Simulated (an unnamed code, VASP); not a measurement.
**One calculation of AgI, two programs**

Contents of POSCAR:

```
AgI
1.0
    0.0000000000      3.0625534569      3.0625534569
    3.0625534569      0.0000000000      3.0625534569
    3.0625534569      3.0625534569      0.0000000000
Ag I
1 1
Direct
    0.0000000000      0.0000000000      0.0000000000
    0.5000000000      0.5000000000      0.5000000000
```

The input INCAR.step1:

```
PREC     = Accurate       # precision mode
ENCUT    = 520            # plane-wave cutoff, eV
ISMEAR   = 0              # smearing method
SIGMA    = 0.01           # smearing width, eV
LREAL    = F              # projectors in reciprocal space
LASPH    = T              # aspherical terms in the spheres
NELM     = 100            # most SCF steps
NBANDS   = 16             # bands
GGA      = PE             # functional
ALGO     = Normal         # electronic algorithm
EDIFF    = 1E-4           # SCF threshold, eV
LWAVE    = T              # write WAVECAR
LCHARG   = F              # write CHGCAR
```

Contents of INCAR.step2:

```
PREC     = Accurate       # precision mode
ENCUT    = 520            # plane-wave cutoff, eV
EDIFF    = 1E-6           # SCF threshold, eV
ISMEAR   = 0              # smearing method
SIGMA    = 0.01           # smearing width, eV
LREAL    = F              # projectors in reciprocal space
LASPH    = T              # aspherical terms in the spheres
NELM     = 100            # most SCF steps
ALGO     = Normal         # electronic algorithm
ISIF     = 2              # what is computed and relaxed
LWAVE    = F              # write WAVECAR
LCHARG   = F              # write CHGCAR
METAGGA  = R2SCAN         # meta-GGA
LMIXTAU  = T            
NBANDS   = 16             # bands
ISTART   = 1
```

KPOINTS

```
regular mesh
0
Gamma
  6 6 6
```

Input for the unnamed code:

```yaml
crystal:
  lattice:
    - [0.0, 3.0625534569, 3.0625534569]
    - [3.0625534569, 0.0, 3.0625534569]
    - [3.0625534569, 3.0625534569, 0.0]
  atoms:
    - { symbol: Ag, position: [0.0, 0.0, 0.0] }
    - { symbol: I, position: [0.5, 0.5, 0.5] }
kpoints:
  mp_grid: { grid: [6, 6, 6] }
hamiltonian:
  xc: r2scan
scf:
  occupations: { method: fixed }
  n_extra_bands: 4
output:
  forces: true
  stress: true
  eigenvalues: true
```

The cell was built by a generator and needn't be a form met in nature.

Alike in both runs: task single point; functional r2SCAN; k mesh 6 × 6 × 6; no spin polarisation.

|  | VASP | unnamed code |
| --- | --- | --- |
| version | VASP 6.6.1 | unnamed code |
| potentials or method | VASP PAW PBE potentials, release 64 (Ag, I) | plane waves, PAW |
| plane-wave cutoff (eV) | 520 | 500 |
| occupations | gaussian, width 0.01 eV | fixed |
| valence electrons in the cell | 18 | 36 |

The unnamed code gave:

| Item | Value |
| --- | --- |
| gap on the k mesh at the Fermi level (eV) | 1.19 |
| pressure (GPa) | 0.0 |

Q: What did VASP give for the same quantities?

A: gap on the k mesh at the Fermi level (eV): 1.15; pressure (GPa): 0.0.

The two sets of potentials don't hold the same shells in valence.

Caveats: the PAW data sets were made with another functional, which shifts forces and pressure a little (VASP); spin-orbit coupling is left out, which moves the levels of the heavy elements. A k mesh can miss the band edges. r2SCAN opens gaps a little over a GGA but as a rule still falls short of measured ones.

Time and hardware:

|  | unnamed code | VASP |
| --- | --- | --- |
| wall time | 3.9 s | not given |
| run on | 4 threads | 1 core |
| processor | not recorded | AMD EPYC 9R45 (Zen 5) |
| launch command | `dft run input.yaml --threads 4 --pin off --max-ram 3686MiB --backend cpu --events-out ev --progress --plain --runs-dir out` | `mpirun -np 1 vasp_std > vasp.out` |

Each time is that of a single run on a host shared with other jobs, which can slow it. A run may also have computed things that aren't shown. The unnamed code was a development build.
